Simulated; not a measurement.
# Formation energy of ZrAs in the WC-type structure

Level of theory: DFT, PBE, scalar-relativistic, no spin polarisation; plane waves to 420 eV with PAW datasets, 10×10×10 k-mesh, Gaussian smearing of 0.05 eV; PAW files: the program's generated set soft_2.

This is a trial structure; measured cells of the compound in the Crystallography Open Database are in space group P63/mmc.

Symmetry: P-6m2, No. 187, hexagonal system. Conventional cell: a = 3.685 Å, b = 3.685 Å, c = 3.536 Å, α = 90.00°, β = 90.00°, γ = 120.00°. Around Zr (site symmetry -6m2) lie 6 As at 2.77 Å. As (site symmetry -6m2) is surrounded by 6 Zr at 2.77 Å. (Neighbours are counted to 15 % beyond the shortest distance.)

The elements were computed in their standard states with the same datasets, cutoff and functional. Total energies depend on the potentials used, so only differences within one code and one set of settings carry meaning.

Energy of the relaxed cell (2 atoms, smearing extrapolated to zero): -9041.978 eV. Elements, in eV/atom: Zr -4183.837, As -4856.136.

Q: What is the formation energy?

A: [-9041.978 − (1 × -4183.837 + 1 × -4856.136)] / 2 = -1.00 eV/atom, or -97 kJ per mole of atoms.

The value is for 0 K, without zero-point energy. A negative value shows stability against the elements alone, not against other compounds or structures.

With 27 valence electrons in the calculation's cell and no magnetic order, the bands, two electrons each, can't all be full or empty: band theory demands a metal. (Only strong correlation, outside this picture, could make a Mott insulator of it.) A formal count (Zr⁴⁺, As³⁻) leaves 1 electron a formula unit beyond the anions' closed shells. It goes into the bands above the anion p states, which fits the metal found.

Spin polarisation wasn't tried.

Cost: the PBE single point behind this (2 atoms in its input) took 18 s (wall time) on 2 threads of Arm Neoverse V2, with a peak memory of 0.4 GiB. Launch command: `dft run input.yaml --threads 2 --pin off --max-ram 2662MiB --backend cpu --events-out ev --progress --plain --runs-dir out`. The host was shared, and the program was a development build.
